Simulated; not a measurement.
An input (plane waves, PAW) for LuSb (zincblende structure) that has something wrong with it:

```yaml
crystal:
  lattice:
    - [0.0, 3.4214881475, 3.4214881475]
    - [3.4214881475, 0.0, 3.4214881475]
    - [3.4214881475, 3.4214881475, 0.0]
  atoms:
    - { symbol: Lu, position: [0.0, 0.0, 0.0], spin: 2.0 }
    - { symbol: Sb, position: [0.25, 0.25, 0.25] }
basis:
  ecutwfc: 420
  ecutrho_ratio: 4
kpoints:
  mp_grid: { grid: [10, 10, 10] }
hamiltonian:
  xc: pbe
scf:
  occupations: { method: gaussian, width: 0.05 }
  max_iter: 50
output:
  forces: true
  stress: true
```

Launched as:
```sh
dft run input.yaml --threads 2 --pin off --max-ram 2662MiB --backend cpu --events-out ev --progress --plain --runs-dir out
```

Q: What is wrong with it?

A: A moment without spin polarisation. Against the sound input: crystal.atoms[0].spin: 2.0 (the cap on iterations is only a precaution).

What the program printed:

```
Error: inconsistent input (magnetization.spin_polarized): false but per-atom `spin:`, `per_species`, `initial_magnetization`, `magnetic_field`, or `spin_locking` is set
```

The input was refused before any iteration. It ran for 0.02 s on 2 threads of Arm Neoverse V2, on a shared host, peak memory 0.03 GiB. The run before the change (PBE, 420 eV, 10×10×10 mesh) gave:

| run | P (GPa) | gap on the mesh (eV) | cell moment (μB) | largest force component (eV/Å) |
| --- | --- | --- | --- | --- |
| sound | 0.0 | 1.57 | – | 0.000 |

This is a trial structure: such lanthanide and actinide compounds mostly take the rock-salt structure.

Of that run: Semilocal functionals underestimate band gaps, commonly by a third or more.
